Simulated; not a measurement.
Theory: DFT PBE, scalar-relativistic, plane waves, PAW. All cells share a 420 eV cutoff and Γ-centred k meshes spaced at most about 0.3 Å⁻¹ (about 0.25 or finer for metals, 2π included). No spin polarisation in the final relaxations.

Temperature and zero-point effects are left out. All come from trial cells, and lower structures may exist.

Question: These unrelaxed guesses for TlS are each relaxed within their symmetry. Order them by the energy at which they end, lowest first.
A.

```
CELL_PARAMETERS angstrom
0.00000 3.06579 3.06579
3.06579 0.00000 3.06579
3.06579 3.06579 0.00000
ATOMIC_POSITIONS crystal
Tl 0.25000 0.25000 0.25000
S 0.00000 0.00000 0.00000
```

B.

```
CELL_PARAMETERS angstrom
3.66334 0.00000 0.00000
-1.83167 3.17254 0.00000
0.00000 0.00000 4.99469
ATOMIC_POSITIONS crystal
Tl 0.00000 0.00000 0.00000
S 0.00000 0.00000 0.50000
```

C.

```
CELL_PARAMETERS angstrom
0.00000 2.93642 2.93642
2.93642 0.00000 2.93642
2.93642 2.93642 0.00000
ATOMIC_POSITIONS crystal
Tl 0.00000 0.00000 0.00000
S 0.50000 0.50000 0.50000
```

D.

```
CELL_PARAMETERS angstrom
2.80336 0.00000 0.00000
0.00000 2.80336 0.00000
0.00000 0.00000 4.43818
ATOMIC_POSITIONS crystal
Tl 0.00000 0.00000 0.13817
S 0.50000 0.50000 0.51655
```

Answer: C (ends in Fm-3m, rock salt type, 0 meV/atom), A (ends in F-43m, zinc blende type, 81 meV/atom), D (ends in P4mm, 223 meV/atom), B (ends in P6/mmm, 0.46 eV/atom).

No dispersion correction is applied, so the spacing and binding between layers, chains or molecules are poorly described (P4mm, P6/mmm), and this can change margins and order among such cells. Spin–orbit coupling, which can matter for Tl, is left out. In Fm-3m, F-43m, P4mm, P6/mmm an odd number of electrons in the primitive cell allows no gap without spin; a larger cell or a magnetic state could open one. A magnetic state wasn't ruled out in cells without spin, among them F-43m, P6/mmm. Cells relaxed within their symmetry can be saddle points. The part of the Crystallography Open Database at hand lists TlS in space group No. 140, which no cell shown has. Some structure types and database cells were kept out of the candidates from the start, so a known form may be missing.

Run times: 4 of the runs behind this (PBE cell relaxation; inputs of 2 atoms) took 22 s to 1.7 min of wall time each, on one thread of Arm Neoverse V1. Launch command: `dft run input.yaml --threads 1 --pin off --max-ram 2560MiB --backend cpu --events-out ev --progress --plain --runs-dir out`. The hosts were shared, so the times are rough. The program was a development build.
